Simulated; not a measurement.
Trial structure of Ti3Si2N5, not yet relaxed:

```
Ti Si N
1.0
    -1.63934    1.63934   11.59187
     1.63934   -1.63934   11.59187
     1.63934    1.63934  -11.59187
Ti Si N
3 2 5
Direct
  0.30000 0.30000 0.00000
  0.70000 0.70000 0.00000
  0.50000 0.50000 0.00000
  0.90000 0.90000 0.00000
  0.10000 0.10000 0.00000
  0.80000 0.80000 0.00000
  0.20000 0.20000 0.00000
  0.60000 0.60000 0.00000
  0.00000 0.00000 0.00000
  0.40000 0.40000 0.00000
```

Method: DFT PBE, scalar-relativistic, plane waves, PAW. Cutoff 420 eV; k points 8×8×8 on the computed 10-atom cell (Γ-centred); Gaussian smearing, width 0.10 eV; collinear spin from starting moments 1.0 1.0 1.0 0.0 0.0 0.0 0.0 0.0 0.0 0.0 μB.

The zero of energy is the elements' standard structures at the same level (N₂ as a molecule); no fitted shifts are applied.

**Question.** What does a single point on this coarse mesh give?

**Answer.** The pressure is -34.1 GPa (the mean over three directions, positive in compression), the largest force is 0.53 eV/Å, and the energy is −0.39 eV/atom against the elements. The shortest distance is 2.32 Å.

**Question.** How much does it gain on relaxing, and where does it end?

**Answer.** Relaxing gains about 0.49 eV/atom (the start's value is from the coarse mesh, so the gain is rough) in 15 ionic steps and ends at −0.88 eV/atom on the finer mesh. The symmetry stays I4/mmm (No. 139). The volume per atom shrinks by 25.4 %, from 12.5 to 9.3 Å³. The shortest distance goes from 2.32 Å (Si–N and Ti–N) to 1.81 Å (Si–N). Conventional cell: a = 2.930 Å, c = 21.664 Å. Ti on a site of symmetry 4mm is surrounded by 4 N at 2.11 Å, 2 N at 2.25–2.30 Å and 8 Ti at 2.79–2.93 Å; around Si lie 1 N at 1.81 Å, 4 N at 2.07 Å and 1 N at 2.28 Å; N on a site of symmetry 4mm has 1 Si at 1.81 Å, 4 Ti at 2.11 Å and 1 Ti at 2.25 Å; 3 more sites not described.

The last run used an 18×18×18 mesh for its 10-atom cell and Gaussian smearing of 0.10 eV. The relaxation can't lower the symmetry of the start. A structure relaxed within its symmetry needn't be a true minimum.

Wall times with 10 atoms in the input, where recorded: PBE single point, 29 s; PBE cell relaxation (2 runs), 3.1 to 3.3 min each. They ran on 4 threads of Arm Neoverse V1. Launch command: `dft run input.yaml --threads 4 --pin off --max-ram 8192MiB --backend cpu --events-out ev --progress --plain --runs-dir out`. This isn't a like-for-like benchmark. The hosts were shared, so the times are rough. The program was a development build.
